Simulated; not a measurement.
RbBr built on the wurtzite prototype (no longer in that coordination) at its r2SCAN geometry, run in a PAW code at 2 levels of theory. These are computed values for a spin-unpolarised cell that may be hypothetical; none is a measurement.

The LDA input:
```yaml
crystal:
  lattice:
    - [5.8901391548, 0.0, 0.0]
    - [-2.9450695774, 5.1010101399, 0.0]
    - [0.0, 0.0, 6.8703327543]
  atoms:
    - { symbol: Rb, position: [0.3333333333, 0.6666666667, -0.0625] }
    - { symbol: Rb, position: [0.6666666667, 0.3333333333, 0.4375] }
    - { symbol: Br, position: [0.3333333333, 0.6666666667, 0.4375] }
    - { symbol: Br, position: [0.6666666667, 0.3333333333, 0.9375] }
kpoints:
  mp_grid: { grid: [6, 6, 4] }
  band_path:
    path:
      - [0.0, 0.0, 0.0]
      - [0.5, 0.0, 0.0]
      - [0.3333333333, 0.3333333333, 0.0]
      - [0.0, 0.0, 0.5]
      - [0.5, 0.0, 0.5]
      - [0.3333333333, 0.3333333333, 0.5]
    npoints: 1
hamiltonian:
  xc: lda
scf:
  occupations: { method: fixed }
  n_extra_bands: 5
output:
  forces: true
  stress: true
  eigenvalues: true
```

Main results, then, where recorded, the levels near the gap in eV from the Fermi energy (columns number the bands from 0), one row a point of the path (Γ, M, K, A, L, H):
```
Crystal: 4 atoms, lattice volume = 206.424 Å³
Symmetry: 24 space group operations
Space group: P63/mmc (ITA 194)
```
```
Basis set: ecut = 420 eV, 4043 PW (Γ)
k-points: 21 of 144
SCF 1 converged in 6 iterations: F = -11735.854849 eV  dr2 = 2.54e-8
Free energy (F): -11735.854849 eV
Fermi energy:    -0.551806 eV
--- Stress (GPa, compression-positive) ---
       -1.064846       0.000000       0.000000
        0.000000      -1.064846       0.000000
        0.000000       0.000000      -1.334508
  P = ⅓ Tr σ = -1.1547 GPa (-11.547 kbar)
```
```tsv
band_12	band_13	band_14	band_15	band_16	band_17	band_18
-0.375	-0.276	-0.276	0.000	3.770	6.606	6.840
-0.334	-0.288	-0.163	-0.123	5.588	5.845	6.144
-0.389	-0.228	-0.228	-0.099	5.412	5.608	6.529
-0.347	-0.347	-0.347	-0.347	4.965	4.965	8.112
-0.284	-0.284	-0.254	-0.254	5.922	5.922	7.161
-0.274	-0.274	-0.264	-0.264	5.825	5.825	7.295
```

LDA gives a direct gap of 3.77 eV at Γ.

**Question.** In the first input these blocks are replaced (the band path and keys that only write files left aside):
```yaml
hamiltonian:
  xc: r2scan
```
What comes out?

**Answer.**
```
Basis set: ecut = 500 eV, 5269 PW (Γ)
k-points: 21 of 144
SCF 1 converged in 6 iterations: F = -12149.406089 eV  dr2 = 2.06e-8
Free energy (F): -12149.406089 eV
Fermi energy:    -0.653053 eV
--- Stress (GPa, compression-positive) ---
        0.010652       0.000000       0.000000
        0.000000       0.010652       0.000000
        0.000000       0.000000       0.010917
  P = ⅓ Tr σ = 0.0107 GPa (0.107 kbar)
```
```tsv
band_12	band_13	band_14	band_15	band_16	band_17	band_18
-0.361	-0.266	-0.266	0.000	4.650	7.611	7.705
-0.325	-0.274	-0.153	-0.123	6.246	6.891	6.908
-0.376	-0.215	-0.215	-0.100	6.082	6.366	7.617
-0.332	-0.332	-0.332	-0.332	5.800	5.800	8.998
-0.267	-0.267	-0.246	-0.246	6.617	6.617	8.173
-0.264	-0.264	-0.249	-0.249	6.513	6.513	8.242
```
With r2SCAN the gap is 4.65 eV and direct, at Γ. The mean stress is close to zero (0.01 GPa).

Totals of different functionals can't be compared.

Spin-orbit coupling is left out.

For some runs the program warns that the potential is rough where the density is thin, which bears on empty states near the vacuum.

Cost: 5 timed runs behind this (inputs of 4 atoms) needed 3 to 40 s of wall time each (median 9.7 s), on 2 threads of Arm Neoverse V1. For example: LDA single point, 3 s; r2SCAN single point, 9.7 s; r2SCAN relaxation, 25 s. Launch command: `dft run input.yaml --threads 2 --pin off --max-ram 2211MiB --backend cpu --events-out ev --progress --plain --runs-dir out`. This isn't a like-for-like benchmark. The hosts were shared, so the times are rough. The program was a development build.
